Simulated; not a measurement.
Two states of CrN

```
Cr N
1.0
     4.23754    2.11877    2.11877
     2.11877    4.23754    2.11877
     2.11877    2.11877    4.23754
Cr N
2 2
Cartesian
  0.0000 0.0000 0.0000
  4.2375 4.2375 4.2375
  2.1188 2.1188 2.1188
  6.3563 6.3563 6.3563
```

Method: r2SCAN; PAW, plane waves to 500 eV, 7×7×7 (shifted by 0.5, 0.5, 0.5 steps) mesh, gaussian occupations (width 0.0372 eV), atoms fixed.

State A: Cr1 up, Cr2 down (collinear spin). State B: no moments (no spin polarisation).

Problem. Which state is lower, and how do they differ?

Solution. State A is lower by 792.9 meV an atom at zero smearing; in free energy at this smearing B lies +792.0 meV an atom from A.

```json
{"state": "A", "free energy (meV/atom)": "0.0", "largest moment in a small sphere (μB)": "2.46", "net moment (μB/cell)": "0.00", "gap on mesh (eV)": "0.65", "pressure (GPa)": "-14.2", "largest force (eV/Å)": "0.00"}
{"state": "B", "free energy (meV/atom)": "792.0", "largest moment in a small sphere (μB)": "0.00", "net moment (μB/cell)": "0.00", "gap on mesh (eV)": "metal", "pressure (GPa)": "-38.5", "largest force (eV/Å)": "0.00"}
```

Origin: a known structure type with other elements, at an estimated volume, so it need not be a known compound. Caveats: atoms or cell far from equilibrium; the mesh misses a band edge that the path finds; the k mesh is coarse if the cell is a metal.

Time and hardware: of two timed runs behind this (inputs of 4 atoms), the shorter took 28 s of wall time and the longer 2.1 min, on one thread (processor not recorded). The program was a development build.
